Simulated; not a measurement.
**BaThO3 (perovskite): exact exchange against the cheap answer (a further series)**

Aim: see how the gap and pressure of BaThO3 (perovskite) move with the amount and range of exact exchange, and what each run costs.

Program: an electronic-structure code. Level of theory: DFT at several levels, plane waves, PAW. These are calculated values, not measurements.

### Step 1. The system as given

It takes space group Pm-3m (No. 221, cubic). Conventional cell: a = 4.480 Å, b = 4.480 Å, c = 4.480 Å, α = 90.00°, β = 90.00°, γ = 90.00°. Ba (site symmetry m-3m) has 12 O at 3.17 Å as nearest neighbours. Th (site symmetry m-3m) is surrounded by 6 O at 2.24 Å. Around O (site symmetry 4/mmm) lie 2 Th at 2.24 Å and 4 Ba at 3.17 Å.

As a file:

```cif
data_structure
_symmetry_space_group_name_H-M 'Pm-3m'
_symmetry_Int_Tables_number 221
_cell_length_a 4.4800
_cell_length_b 4.4800
_cell_length_c 4.4800
_cell_angle_alpha 90.000
_cell_angle_beta 90.000
_cell_angle_gamma 90.000
_cell_volume 89.92
loop_
_atom_site_label
_atom_site_type_symbol
_atom_site_symmetry_multiplicity
_atom_site_Wyckoff_symbol
_atom_site_fract_x
_atom_site_fract_y
_atom_site_fract_z
_atom_site_occupancy
Ba1 Ba 1 a 0.00000 0.00000 0.00000 1
Th1 Th 1 b 0.50000 0.50000 0.50000 1
O1 O 3 c 0.00000 0.50000 0.50000 1
```

An earlier run on this cell at PBE gave 9.69 GPa at 17.983 Å³/atom (6×6×6 mesh), mesh gap 3.00 eV. The cell is compressed at this level.

The cell stays fixed from here on.

Levels to run, all on a 4×4×4 mesh: HSE06 form (screening 0.3 Å⁻¹); HSE06 form (fraction 0.3). Hardware: 8 threads of Arm Neoverse V1, shared host.

An earlier series ran PBE on this mesh: volume 17.983 Å³/atom, pressure 9.68 GPa, gap on the mesh 2.99 eV.

### Step 2. HSE06 form (screening 0.3 Å⁻¹)

The input, input.yaml:

```yaml
crystal:
  lattice:
    - [4.4800017937, 0.0, 0.0]
    - [0.0, 4.4800017937, 0.0]
    - [0.0, 0.0, 4.4800017937]
  atoms:
    - { symbol: Ba, position: [0.0, 0.0, 0.0] }
    - { symbol: Th, position: [0.5, 0.5, 0.5] }
    - { symbol: O, position: [0.0, 0.5, 0.5] }
    - { symbol: O, position: [0.5, 0.5, 0.0] }
    - { symbol: O, position: [0.5, 0.0, 0.5] }
basis:
  ecutwfc: 420
  ecutrho_ratio: 4
kpoints:
  mp_grid: { grid: [4, 4, 4] }
hamiltonian:
  xc: { preset: hse06, exx: { coeff: 0.25, omega: 0.3 } }
scf:
  occupations: { method: gaussian, width: 0.05 }
  n_extra_bands: 13
output:
  forces: true
  stress: true
  eigenvalues: true
  populations: true
  hubbard: { sites: [{ species: Th, l: f }] }
  dos: { projected: true, de: 0.02 }
```

Launch:

```console
$ dft run input.yaml --threads 8 --pin off --max-ram 12288MiB --backend cpu --events-out ev --progress --plain --runs-dir out
```

The log of the run:

```text
Warning: output.stress: scf.convergence.dr2_threshold = 1e-7 eV (the SCF's general default) is looser than the 5e-10 eV advised for a printed stress (1e-10 eV for each atom of the cell: 5). What an SCF threshold leaves in a stress goes as its square root, and in the free energy as the threshold itself, and one threshold admits the most on a small cell: of the crystals measured, under no hybrid functional and no lock of the moments, on runs that ended without the residual-converged pass, on stresses that held no estimate of that error, the worst erred by over 100 MPa in a component at 1e-7 eV an atom and by under 5 at 1e-10. Set scf.convergence.dr2_threshold to 5e-10 eV or tighter. The threshold is an SCF's pass mark: one that does not reach it within its budget of iterations ends unconverged, or closes short of it on a stop that the run arms, and scf.convergence.dr2_threshold's page says what that costs each kind of run
Warning: output.stress: scf.exx.energy_threshold = 1e-6 eV is looser than the 5e-8 eV advised for a stress under a hybrid functional (1e-8 eV for each atom of the cell: 5). Every SCF of the exchange loop can meet its threshold on dr2 while the loop round them stops early: no threshold on dr2 bounds what that leaves in the stress. Set scf.exx.energy_threshold to 5e-8 eV or tighter. The threshold is the loop's pass mark: a loop that does not reach it within its budget of cycles ends unconverged, and scf.exx.energy_threshold's page has the law
Warning: RAYON_NUM_THREADS=8 ignored (pool sized by the plan → 8); use --threads N
Th: projections on atomic orbitals take those of the free atom [Xe 4f14 5d10] 5f0 6s2 6p6 6d2 7s2, of charge +0.00 (hamiltonian.pseudopotentials.projection_atoms); the dataset's partial waves leave at most 9.8e-5 of an orbital's norm unspanned inside its sphere
scf.n_extra_bands = 13 over 20 filled bands (N_el = 40.0): the run solves 33 bands
Engine: dft, aarch64-unknown-linux-gnu
Pseudopotentials: kind: paw
Pseudopotential: Ba, paw, valence charge 10, recommended cutoff 420 eV (normal), Ba.paw
Pseudopotential: Th, paw, valence charge 12, recommended cutoff 420 eV (normal), Th.paw
Pseudopotential: O, paw, valence charge 6, recommended cutoff 420 eV (normal), O.paw
Functional definition: unnamed
  parameter a_1 = 0.25
  parameter omega_1 = 0.3/angstrom
  exchange = pbe_x + (-a_1)*pbe_x_sr(omega_1) + a_1*exact_x_sr(omega_1)
  correlation = pbe_c
Crystal: 5 atoms, lattice volume = 89.916 Å³
Basis set: ecut = 420 eV, 1791 PW (Γ), exchange–correlation on 60×60×60 points (8 copies of the dense FFT grid, shifted against one another)
Bands: 33, of which v1, the nominal top of the filled ones, is band 20 counted from 1 (19 counted from 0)
Symmetry: 48 space group operations
Space group: Pm-3m (ITA 221), of the structure as read, at distance tolerance 4.5e-5 Å
k-points: 10 of 64
Non-local potential: Ba, projectors of the file, l = 0: 3, l = 1: 2, l = 2: 2, l = 3: 2
Non-local potential: Th, projectors of the file, l = 0: 3, l = 1: 2, l = 2: 2, l = 3: 3
Non-local potential: O, projectors of the file, l = 0: 2, l = 1: 2, l = 2: 1
PAW form: soft (Blöchl's): semilocal exchange-correlation on the pseudo side does not see the compensation charge
PAW frozen core: Ba, regenerated for the run's functional, and the local potential with it (the file was generated under x = pbe(κ = 0.804, μ = 0.2195149727645171), c = pbe(β = 0.06672455060314922))
PAW frozen core: Th, regenerated for the run's functional, and the local potential with it (the file was generated under x = pbe(κ = 0.804, μ = 0.2195149727645171), c = pbe(β = 0.06672455060314922))
PAW frozen core: O, regenerated for the run's functional, and the local potential with it (the file was generated under x = pbe(κ = 0.804, μ = 0.2195149727645171), c = pbe(β = 0.06672455060314922))
PAW one-centre angular grid: Ba, 194 points (default); XC on 64 Gauss nodes
PAW one-centre angular grid: Th, 590 points (default); XC on 64 Gauss nodes
PAW one-centre angular grid: O, 110 points (default); XC on 96 Gauss nodes
Initial density: superposition of atomic densities (neutral atoms: chi_scale 0, normalization atom), corrected by the library's trained network
Initial wavefunctions: pseudopotential atomic-orbital guess
Functional: x = pbe(κ = 0.804, μ = 0.2195149727645171), c = pbe(β = 0.06672455060314922), warm-up for x = pbe(κ = 0.804, μ = 0.2195149727645171) + 0.25 (exact − pbe) at short range (hse, ω = 0.3 Å⁻¹), c = pbe(β = 0.06672455060314922)
SCF iter   1: F=—  HF=-20894.212826 eV  |F-HF|=—  |Δ(HF+E_count)|=         —  Δρ=2.22e-3  dr2=2.74e-3  ethr=1.77e-3  ⟨swp⟩=11.6  Hψ=1874  notcnv=0
preconditioner: auto → none  [insulator: Δε(μ)=2.938 eV  Ē_g=14.152 eV  σ=0.050 eV  W_gap=1.00  n_scr=18 (ndim 8)  ℏωp=23.5 eV  f_vac=0.001  D(μ)=0.00/eV (n_scr^D=0)]
iter 2 solved again at ethr=3.76e-7 eV; its pass at ethr=6.85e-6 eV (dr2=1.50e-4 eV) is discarded
SCF iter   2: F=-20894.215110 eV  HF=-20894.214683 eV  |F-HF|=4.27e-4  |Δ(HF+E_count)|=   1.86e-3  Δρ=7.92e-4  dr2=1.51e-4  ethr=3.76e-7  ⟨swp⟩=3.5  Hψ=1749  notcnv=0  defer=5
SCF 1 stopped early in 2 iterations: F = -20894.215110 eV  dr2 = 1.51e-4
Initial density: handed on by an earlier stage of this run
Initial wavefunctions: those handed on with the density
Functional: x = pbe(κ = 0.804, μ = 0.2195149727645171) + 0.25 (exact − pbe) at short range (hse, ω = 0.3 Å⁻¹), c = pbe(β = 0.06672455060314922)
Exchange kernel: α = 0.2500, screened, ω = 0.3000 Å⁻¹, Wigner–Seitz truncation, v(0) = 502.6195 eV·Å³, q-mesh 4×4×4, nearest image of the exchange supercell L = 17.92 Å, pair-density grid 24×24×24, without the augmentation charges, whose exchange is taken in its separable form by FFT convolution over the k-point mesh (sized by the pseudopotential files, 30×30×30 at the most), smooth part of the exact exchange by density-matrix convolution
Frozen-core exchange: fock
SCF iter   1: F=—  HF=-20900.785392 eV  |F-HF|=—  |Δ(HF+E_count)|=         —  Δρ=1.06e-2  dr2=1.73e-1  ethr=3.77e-6  ⟨swp⟩=13.2  Hψ=2083  notcnv=0
preconditioner: auto → none  [insulator: Δε(μ)=4.185 eV  Ē_g=16.430 eV  σ=0.050 eV  W_gap=1.00  n_scr=18 (ndim 8)  ℏωp=23.5 eV  f_vac=0.002  D(μ)=0.00/eV (n_scr^D=0)]
SCF iter   2: F=—  HF=-20900.747680 eV  |F-HF|=—  |Δ(HF+E_count)|=   3.77e-2  Δρ=1.03e-2  dr2=7.28e-2  ethr=3.77e-6  ⟨swp⟩=8.1  Hψ=1539  notcnv=0  defer=1
SCF iter   3: F=—  HF=-20900.732254 eV  |F-HF|=—  |Δ(HF+E_count)|=   1.54e-2  Δρ=2.24e-3  dr2=4.91e-3  ethr=3.77e-6  ⟨swp⟩=5.2  Hψ=1146  notcnv=0
SCF iter   4: F=—  HF=-20900.747563 eV  |F-HF|=—  |Δ(HF+E_count)|=   1.53e-2  Δρ=1.25e-3  dr2=1.78e-3  ethr=3.77e-6  ⟨swp⟩=4.9  Hψ=993  notcnv=0
SCF iter   5: F=—  HF=-20900.747079 eV  |F-HF|=—  |Δ(HF+E_count)|=   4.84e-4  Δρ=3.02e-4  dr2=6.10e-5  ethr=3.77e-6  ⟨swp⟩=3.8  Hψ=657  notcnv=0
SCF iter   6: F=-20900.747214 eV  HF=-20900.747225 eV  |F-HF|=1.09e-5  |Δ(HF+E_count)|=   1.46e-4  Δρ=1.22e-4  dr2=5.69e-6  ethr=1.29e-7  ⟨swp⟩=5.2  Hψ=970  notcnv=0
SCF 2 stopped early in 6 iterations: F = -20900.747214 eV  dr2 = 5.69e-6
hybrid outer 1: dexx = +1.714e-2 eV, tail = 4.62e-5 eV
Exchange kernel: α = 0.2500, screened, ω = 0.3000 Å⁻¹, Wigner–Seitz truncation, v(0) = 502.6195 eV·Å³, q-mesh 4×4×4, nearest image of the exchange supercell L = 17.92 Å, pair-density grid 24×24×24, without the augmentation charges, whose exchange is taken in its separable form by FFT convolution over the k-point mesh (sized by the pseudopotential files, 30×30×30 at the most), smooth part of the exact exchange by density-matrix convolution
Frozen-core exchange: fock
SCF iter   1: F=—  HF=-20900.746789 eV  |F-HF|=—  |Δ(HF+E_count)|=         —  Δρ=9.00e-5  dr2=7.74e-6  ethr=5.77e-7  ⟨swp⟩=9.1  Hψ=1043  notcnv=0
preconditioner: auto → none  [insulator: Δε(μ)=4.145 eV  Ē_g=16.245 eV  σ=0.050 eV  W_gap=1.00  n_scr=18 (ndim 8)  ℏωp=23.5 eV  f_vac=0.003  D(μ)=0.00/eV (n_scr^D=0)]
SCF iter   2: F=—  HF=-20900.746787 eV  |F-HF|=—  |Δ(HF+E_count)|=   1.35e-6  Δρ=1.52e-5  dr2=1.49e-7  ethr=1.87e-8  ⟨swp⟩=4.0  Hψ=694  notcnv=0
SCF iter   3: F=—  HF=-20900.746788 eV  |F-HF|=—  |Δ(HF+E_count)|=   8.19e-7  Δρ=6.66e-6  dr2=3.38e-8  ethr=1.86e-10  ⟨swp⟩=6.5  Hψ=1276  notcnv=0  defer=4
SCF iter   4: F=-20900.746788 eV  HF=-20900.746788 eV  |F-HF|=1.13e-9  |Δ(HF+E_count)|=   7.28e-9  Δρ=1.35e-6  dr2=2.19e-9  ethr=7.99e-11  ⟨swp⟩=3.4  Hψ=604  notcnv=0  defer=2
SCF 3 converged in 4 iterations: F = -20900.746788 eV  dr2 = 2.19e-9
  Residual-converged pass: ⟨swp⟩=3.4  Hψ=723  notcnv=0  max |occ|·‖R‖ = 2.4e-6 eV (tolerance 2.4e-6 eV)  dr2=1.55e-9  dr2_onsite=1.15e-10  max |Δocc| = 0.0e0
hybrid outer 2: dexx = +7.791e-7 eV, tail = 1.16e-8 eV, Δε = 4.68e-3 eV (about 9.41e-5 eV left of the loop's levels)
hybrid SCF converged: 2 outer / 10 inner (+2 warm-up), last move |dexx| = 7.79e-7 eV, tail = 1.16e-8 eV
Stability not checked: this state was not tested for a lower state beside it, because the functional holds exact exchange (a hybrid, or Hartree-Fock), whose exchange loop this test does not read (fock_operator; see scf.lower_state_search)
Free energy (F): -20900.746788 eV
Frozen-core exchange: fock
Harris-Foulkes:  -20900.746788 eV  (|F-HF|=1.13e-9)
Internal energy: -20900.746788 eV  (E = F + TS)
E sigma→0 (E₀):  -20900.746788 eV
Fermi energy:    11.547921 eV
--- Per-component energies (eV) ---
  E_band       = -72.757703
  E_kinetic    = 934.564102
  E_local      = -1750.196516  (includes V_loc(G=0)·N_el)
  E_nonlocal   = 354.773233
  E_hartree    = 620.136213
  E_xc         = -634.136674
  E_vxc        = -488.450706  (∫ρ·V_xc dr)
  E_exx        = -93.856929  (= α·E_x^exact, valence–valence)
  E_paw        = -17811.348952  (= ΣΔE_a)
  E_vpaw       = -176.012396  (= ΣTr[D̂ρ^β])
  E_aug_tail   = 0.007251  (compensation charges beyond the density's cutoff)
  E_ewald      = -2520.207752
  E_core_change = -0.480743  (= ΣΔE_core)
  E_smearing   = -0.000000  (= −TS)
  E_closure    = -0.000021  (closes the sum)
  Σ components = -20900.746788   (vs F -20900.746788, Δ=-3.64e-12)
--- Forces (eV/Å), atoms counted from 1 ---
  atom   1  Ba    -0.00000000    -0.00000000    -0.00000000
  atom   2  Th     0.00000000    -0.00000000    -0.00000000
  atom   3  O      0.00000000    -0.00000000    -0.00000000
  atom   4  O      0.00000000     0.00000000    -0.00000000
  atom   5  O      0.00000000    -0.00000000     0.00000000
  max |Σ_I F_I| component: 3.30e-29 eV/Å
--- Stress (GPa, compression-positive) ---
        7.697345      -0.000000       0.000000
        0.000000       7.697345       0.000000
        0.000000       0.000000       7.697345
  P = ⅓ Tr σ = 7.6973 GPa (76.973 kbar)
--- Band table (eV; the first three rows and the last of 10) ---
  k-point 0: bands = ["-28.4811", "-19.1504", "-8.9386", "-8.9386", "-8.6367", "-6.4796", "-6.4796", "-6.4796", "-3.1620", "-3.1620", "-3.1620", "7.2392", "7.2392", "7.2392", "7.2984", "7.2984", "7.2984", "9.4753", "9.4753", "9.4753", "13.6203", "13.6203", "13.8673", "14.1053", "14.1053", "14.1053", "17.0939", "18.4131", "18.4131", "18.4131", "18.5825", "18.5825", "18.5825"]
  k-point 1: bands = ["-28.4701", "-19.1437", "-9.9887", "-8.9324", "-8.7920", "-6.4366", "-6.4366", "-4.5271", "-3.1803", "-3.1803", "-3.1086", "6.7373", "6.9872", "7.0281", "7.0281", "7.1458", "7.1458", "7.9484", "9.3510", "9.3510", "14.3202", "14.3335", "14.4233", "15.0698", "15.0698", "15.0840", "16.4777", "18.0781", "18.0781", "18.4046", "18.5106", "18.5452", "18.5452"]
  k-point 2: bands = ["-28.4590", "-19.1371", "-10.6284", "-8.9261", "-8.8580", "-6.3924", "-6.3924", "-3.2004", "-3.2004", "-3.1584", "-2.6734", "5.4733", "6.7633", "6.8851", "6.8851", "6.9488", "6.9488", "7.0066", "9.2510", "9.2510", "15.1230", "15.1342", "15.2124", "15.4211", "16.5657", "16.5657", "17.3777", "17.6248", "17.6248", "17.9675", "17.9675", "18.3638", "18.4039"]
  k-point 9: bands = ["-28.4159", "-19.1010", "-10.6182", "-10.6182", "-10.6182", "-3.4931", "-3.4931", "-3.4931", "-2.5630", "-2.5630", "-2.5630", "5.1038", "5.1038", "5.9171", "5.9171", "5.9171", "6.2969", "8.3365", "8.3365", "8.3365", "14.5940", "14.5940", "14.5940", "16.0540", "17.1349", "17.1349", "17.1349", "17.4032", "17.4032", "18.4173", "18.4173", "18.4173", "19.6245"]
--- Löwdin populations: 5 sites ---
  site symbol       q [e]
     0     Ba      8.1517
     1     Th     11.3037
     2      O      6.7496
     3      O      6.7496
     4      O      6.7496
  spilling = 0.007394 (of n_electrons = 40.000000)
--- Occupation matrices: 1 shell (Löwdin-built; ε = 2.00e-2, provisional) ---
  Th1 f_5F: site group Oh (m-3m)
  Th1 f_5F -      Tr n = 0.4156  λ = 0.002 0.040 0.040 0.040 0.098 0.098 0.098  [xyz 1.00 (A2u 1.00) A2u(1.00) | 3× z(x2-y2) 0.33 (T2u 1.00) T2u(1.00) | 3× z3 0.33 (T1u 1.00) T1u(1.00)]
  Tr n, λ and their labels are of the run-group-symmetrised matrices; stabiliser: 96 of 96 elements of G0×{1,Θ} (closed), max defect 4.6e-16 at τ = 4.2e-3
```

It took 11 s on 8 threads of Arm Neoverse V1, shared host; peak memory 1.7 GiB.

In short: volume 17.983 Å³/atom, pressure 7.70 GPa, gap on the mesh 4.14 eV.

States per cell in windows of 1 eV (zero at the valence-band top), total and by projection:

| from | to | total | O 2p | Th 5f | Th 6d |
| --- | --- | --- | --- | --- | --- |
| -7 | -6 | 0.00 | 0.00 | 0.00 | 0.00 |
| -6 | -5 | 0.00 | 0.00 | 0.00 | 0.00 |
| -5 | -4 | 0.83 | 0.60 | 0.00 | 0.19 |
| -4 | -3 | 4.14 | 3.05 | 0.09 | 0.74 |
| -3 | -2 | 6.48 | 5.26 | 0.36 | 0.50 |
| -2 | -1 | 4.77 | 4.10 | 0.13 | 0.07 |
| -1 | 0 | 1.77 | 1.37 | 0.15 | 0.01 |
| 0 | 1 | 0.00 | 0.00 | 0.00 | 0.00 |
| 1 | 2 | 0.00 | 0.00 | 0.00 | 0.00 |
| 2 | 3 | 0.00 | 0.00 | 0.00 | 0.00 |
| 3 | 4 | 0.00 | 0.00 | 0.00 | 0.00 |
| 4 | 5 | 0.35 | 0.01 | 0.01 | 0.06 |
| 5 | 6 | 5.66 | 0.24 | 0.45 | 0.89 |
| 6 | 7 | 4.09 | 0.24 | 0.61 | 0.74 |
| 7 | 8 | 5.27 | 0.24 | 2.67 | 0.89 |

The projection uses the shells of the potentials' files: it has no valence p orbitals on Ba, nor d on Ba, so such weight is missing from the shares.

(Continued in part 2 of 2.)
